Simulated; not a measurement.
# Step by step: TiH2, relaxation of cell and atoms

All numbers below come from an electronic-structure code, DFT, PBE, PAW with the program's default frozen-core files, scalar-relativistic.

Command: `dft run input.yaml --threads 1 --pin off --max-ram 3072MiB --backend cpu --events-out ev --progress --plain --runs-dir out` The run took 14 s on 1 thread of Arm Neoverse V1, on a shared host, peak memory 0.32 GiB.

```yaml
crystal:
  lattice:
    - [0.0, 2.5553258337, 2.5553258337]
    - [2.5553258337, 0.0, 2.5553258337]
    - [2.5553258337, 2.5553258337, 0.0]
  atoms:
    - { symbol: Ti, position: [0.0, 0.0, 0.0] }
    - { symbol: H, position: [0.25, 0.25, 0.25] }
    - { symbol: H, position: [0.75, 0.75, 0.75] }
kpoints:
  mp_grid: { grid: [12, 12, 12] }
scf:
  occupations: { method: fermi_dirac, width: 0.08 }
hamiltonian:
  xc: pbe
  pseudopotentials: { kind: paw }
output:
  forces: true
  stress: true
  write_density: true
  write_potential: true
  elf: true
  volumetric_format: npy
relax:
  f_tol: 0.005
  max_steps: 80
  cell: {}
```

The cell is built from the fluorite type as a first guess.

The cutoff is 420 eV; energies and pressures of the walk include the program's estimate of the Pulay term.

Each frame lists the cell vectors (Å), then Cartesian positions (Å); symmetry keeps all forces zero. Free energies count from the first step, -2531.5666 eV.

The walk took 9 evaluations in all; steps that aren't listed are left out.

Step 1: E = 0.0 meV, P = -25.58 GPa

```
cell 0.0000 2.5553 2.5553 2.5553 0.0000 2.5553 2.5553 2.5553 0.0000
Ti    0.0000    0.0000    0.0000
H     1.2777    1.2777    1.2777
H     3.8330    3.8330    3.8330
```

Step 2: E = -712.3 meV, P = -22.56 GPa

```
cell 0.0000 2.4308 2.4308 2.4308 0.0000 2.4308 2.4308 2.4308 0.0000
Ti    0.0000    0.0000    0.0000
H     1.2154    1.2154    1.2154
H     3.6461    3.6461    3.6461
```

Step 3:

```
cell 0.0000 2.3062 2.3062 2.3062 0.0000 2.3062 2.3062 2.3062 0.0000
Ti    0.0000    0.0000    0.0000
H     1.1531    1.1531    1.1531
H     3.4593    3.4593    3.4593
```

Step 4: E = -1331.1 meV, P = 6.29 GPa

```
cell 0.0000 2.1821 2.1821 2.1821 0.0000 2.1821 2.1821 2.1821 0.0000
Ti    0.0000    0.0000    0.0000
H     1.0911    1.0911    1.0911
H     3.2732    3.2732    3.2732
```

Question: Give the energy, pressure of step 3.

Answer: E = -1208.9 meV, P = -13.62 GPa
```
Ti    0.0000    0.0000    0.0000
H     1.1531    1.1531    1.1531
H     3.4593    3.4593    3.4593
```

Question: How does the relaxation end?

Answer: It converges, with a = 4.424 Å, b = 4.424 Å, c = 4.424 Å, α = 90.00°, β = 90.00°, γ = 90.00° (conventional cell, space group Fm-3m). The last solve (on a basis chosen afresh for the final cell, so its energy is not quite comparable) gives E = -1341.1 meV, P = 0.00 GPa:
```
cell 0.0000 2.2119 2.2119 2.2119 0.0000 2.2119 2.2119 2.2119 0.0000
Ti    0.0000    0.0000    0.0000
H     1.1060    1.1060    1.1060
H     3.3179    3.3179    3.3179
```
